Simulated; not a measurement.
All numbers below come from DFT PBE, scalar-relativistic, plane waves, PAW. All cells share a 420 eV cutoff and Γ-centred k meshes spaced at most about 0.3 Å⁻¹ (about 0.25 or finer for metals, 2π included). No spin polarisation.

All energies are static (0 K, no zero-point motion).

Question: Which of these relaxed structures of Sc2Ta is the lowest in energy?
A.

```cif
data_structure
_symmetry_space_group_name_H-M 'P6_3/mmc'
_symmetry_Int_Tables_number 194
_cell_length_a 3.1307
_cell_length_b 3.1307
_cell_length_c 15.3352
_cell_angle_alpha 90.000
_cell_angle_beta 90.000
_cell_angle_gamma 120.000
_cell_volume 130.17
loop_
_atom_site_label
_atom_site_type_symbol
_atom_site_symmetry_multiplicity
_atom_site_Wyckoff_symbol
_atom_site_fract_x
_atom_site_fract_y
_atom_site_fract_z
_atom_site_occupancy
Sc1 Sc 4 f 0.33333 0.66667 0.90882 1
Ta1 Ta 2 c 0.33333 0.66667 0.25000 1
```

B.

```cif
data_structure
_symmetry_space_group_name_H-M 'I4/mcm'
_symmetry_Int_Tables_number 140
_cell_length_a 6.9797
_cell_length_b 6.9797
_cell_length_c 5.6517
_cell_angle_alpha 90.000
_cell_angle_beta 90.000
_cell_angle_gamma 90.000
_cell_volume 275.33
loop_
_atom_site_label
_atom_site_type_symbol
_atom_site_symmetry_multiplicity
_atom_site_Wyckoff_symbol
_atom_site_fract_x
_atom_site_fract_y
_atom_site_fract_z
_atom_site_occupancy
Sc1 Sc 8 h 0.16636 0.66636 0.00000 1
Ta1 Ta 4 a 0.00000 0.00000 0.25000 1
```

C.

```cif
data_structure
_symmetry_space_group_name_H-M 'Fd-3m:1'
_symmetry_Int_Tables_number 227
_cell_length_a 7.9590
_cell_length_b 7.9590
_cell_length_c 7.9590
_cell_angle_alpha 90.000
_cell_angle_beta 90.000
_cell_angle_gamma 90.000
_cell_volume 504.17
loop_
_atom_site_label
_atom_site_type_symbol
_atom_site_symmetry_multiplicity
_atom_site_Wyckoff_symbol
_atom_site_fract_x
_atom_site_fract_y
_atom_site_fract_z
_atom_site_occupancy
Sc1 Sc 16 c 0.12500 0.12500 0.12500 1
Ta1 Ta 8 b 0.00000 0.00000 0.50000 1
```

Answer: A. The next of these, B, lies 118 meV/atom higher. Forms: A 2H molybdenite type, P6_3/mmc; B I4/mcm; C cubic Laves (C15) type, Fd-3m. Counting all near atoms (those within 1.25 times the shortest distance at each site; a plus sign parts nearer from farther groups): A has Sc 12, Ta 12; B has Sc 4+3+8, Ta 10; C has Sc 6+6, Ta 16. All come from invented guesses. The lowest form computed isn't among them: it has Sc and Ta ordered on hcp sites, space group Cmcm (No. 63), 21.6 Å³/atom and lies 47 meV/atom below the best shown. Even the lowest of the cells shown lies +0.14 eV/atom against the elements.

These runs have no spin–orbit coupling, which can matter for Ta. Cells relaxed within their symmetry can be saddle points. Some structure types and database cells were kept out of the candidates from the start, so a known form may be missing.
